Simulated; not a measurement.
SnSe2, CdCl2 type, relaxed with r2SCAN+rVV10, was run under altered settings. All numbers are computed, without spin polarisation but where a row says otherwise.

```
CELL_PARAMETERS angstrom
1.91229 1.10406 6.33509
-1.91229 1.10406 6.33509
0.00000 -2.20812 6.33509
ATOMIC_POSITIONS crystal
Sn 0.00000 0.00000 0.00000
Se 0.25056 0.25056 0.25056
Se 0.74944 0.74944 0.74944
```

The base run's other keys:
```yaml
kpoints:
  mp_grid: { grid: [4, 4, 4] }
hamiltonian:
  xc: hse06
scf:
  occupations: { method: fixed }
  n_extra_bands: 4
```

It takes 18 iterations with 1545 plane waves at 420 eV and 13 k points, and leaves a mean stress of +0.46 GPa. The gap over this mesh is 1.051 eV.

Outcomes, with energy and stress as changes against the base:

| setting | outcome | ΔF (meV/atom) | Δ mean stress (GPa) | gap on the mesh (eV) | iterations |
| --- | --- | --- | --- | --- | --- |
| PBE hybrid, exx coeff 0.2, unscreened | converged | – | +0.4 | 1.448 | 18 |
| PBE hybrid, exx coeff 0.05, omega 0.3 1/Å | converged | – | +2.3 | 0.499 | 13 |
| PBE hybrid, exx coeff 0.3, unscreened | converged | – | -0.7 | 1.996 | 20 |
| scf.exx.max_outer_iter: 2 | not converged | – | – | – | 18 |
| scf.mixing.ndim: 2 | converged | 0.0 | 0.0 | 1.051 | 24 |
| scf.occupations: gaussian 0.5 | converged | -1.7 | 0.0 | 1.042 | 24 |

A dash marks a value that wasn't obtained or can't be compared. Stress is positive in compression.

- PBE hybrid, exx coeff 0.2, unscreened. That is 20 % exact exchange, at all ranges, against HSE06's 25 % screened at 0.208 1/Å. The mean stress moves by +0.4 GPa and the gap on the mesh by +0.396 eV (to 1.448). Totals of different functionals aren't comparable.
- PBE hybrid, exx coeff 0.05, omega 0.3 1/Å. That is 5 % exact exchange, screened with ω = 0.3 1/Å, against HSE06's 25 % screened at 0.208 1/Å. The mean stress moves by +2.3 GPa and the gap on the mesh by -0.553 eV (to 0.499). Totals of different functionals aren't comparable.
- PBE hybrid, exx coeff 0.3, unscreened. That is 30 % exact exchange, at all ranges, against HSE06's 25 % screened at 0.208 1/Å. The mean stress moves by -0.7 GPa and the gap on the mesh by +0.944 eV (to 1.996). Totals of different functionals aren't comparable.
- scf.exx.max_outer_iter: 2. The calculation stopped without meeting its thresholds. It stopped after 18 iterations; the base needs 18. Nothing that it printed is a property of the solid. Error: did not converge after 2 iterations: force_stationarity_tail = 1.83e-3 eV/Å (threshold 1.00e-3 eV/Å); what the largest force component was estimated still to have to move (the value above […]
- scf.occupations: gaussian 0.5. The free energy moves by -1.7 meV an atom, the mean stress by 0.0 GPa and the gap on the mesh by -0.009 eV (to 1.042). The term −TS is -8.7 meV an atom. The width begins to be felt.

Within 1 meV an atom, 0.1 GPa and 0.005 eV of the base stay: scf.mixing.ndim: 2.

No spin-orbit coupling is included; it can move band edges with weight on the heavy atoms by tenths of an eV.

The stress of a hybrid is loosely converged in these runs.

The meshes of the hybrids are coarse, so their gaps aren't converged to the digits shown.

Time and hardware: 7 timed runs behind this (inputs of 3 atoms; 1 unconverged or failed) lasted 21 to 51 s of wall time each (median 44 s), on 4 threads (processor not recorded). Of these: HSE06 single point, 44 s. Launch command: `dft run input.yaml --threads 4 --pin off --max-ram 3686MiB --backend cpu --events-out ev --progress --plain --runs-dir out`. The program was a development build.
